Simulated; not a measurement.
**Surface calculation: fcc Pd (111), 3 layers**

The slab is cut from the fcc crystal, the stable phase, as relaxed on PAW files (15.35 Å³/atom), with 16 Å of vacuum and a dipole correction:

```
CELL_PARAMETERS angstrom
2.78969 0.00000 0.00000
-1.39484 2.41594 0.00000
0.00000 0.00000 20.55550
ATOMIC_POSITIONS crystal
Pd 0.16667 0.33333 0.38919
Pd 0.50000 0.00000 0.50000
Pd 0.83333 0.66667 0.61081
```

All numbers are PBE results (scalar-relativistic) from the program, with a Γ-centred 17×17×1 k mesh, Fermi–Dirac smearing of 0.08 eV, no spin polarisation. Methods: LAPW: all electrons, basis error target 1 meV/atom; PAW: frozen-core files, cutoff 420 eV.

The bulk energy comes from a cell in the slab's orientation on a 17×17×6 mesh. The surface energy is (E(slab) − N·E(bulk))/2A at zero smearing, the mean of both faces; thin slabs carry quantum-size effects.

Q: As cut, the LAPW slab lies 1.157 eV above 3 atoms of bulk. What surface energy is that?

A: Over two faces of 6.74 Å² it is 85.9 meV/Å², and times 16.02 J/m² per eV/Å² that gives γ = 1.376 J/m².

Q: What do relaxation and the other method give, and what work function comes out?

A: 

```tsv
method	γ as cut (J/m²)	γ relaxed (J/m²)	Φ as cut (eV)	Φ relaxed (eV)
LAPW	1.376	1.376	5.21	5.20
PAW	1.374	1.374	5.21	5.20
```

Q: How do the spacings between the planes relax?

A: From the bottom face up: d12 -0.2 % of 2.278 Å, d23 -0.2 % of 2.278 Å.

Q: A field of 0.3 V/Å is applied along the normal, atoms held. What follows?

A: LAPW finds an induced dipole of 0.0854 e·Å a cell (PAW 0.0853), that is 7.64 Å for 4πα over the area, against 4.55 Å between the outer atoms.

Q: A 3d core hole is made on one atom of each kind in every 1×1 cell (PAW hole dataset, neutral cell, valence without spin). What does it cost by layer?

A: layer 1 334.39 eV, layer 2 334.49 eV. Shifts between layers mean more than the absolute values, and a whole layer of holes screens otherwise than one hole.

Q: In the relaxed 1×1 cell, replace the outer, then the middle Pd by Ag, which changes a whole layer. What shift does this Z+1 picture give?

A: E(outer) − E(middle) = -0.06 eV by LAPW and -0.06 eV by PAW; a positive value puts the surface line at higher binding energy.

Cost: 13 timed runs behind this (inputs of 3 atoms) took 10 s to 3.1 min of wall time each (median 56 s), on one thread of Arm Neoverse V1. Launch command: `dft run input.yaml --threads 1 --pin off --max-ram 3584MiB --backend cpu --events-out ev --progress --plain --runs-dir out`. The hosts were shared with other jobs. The program was a development build.
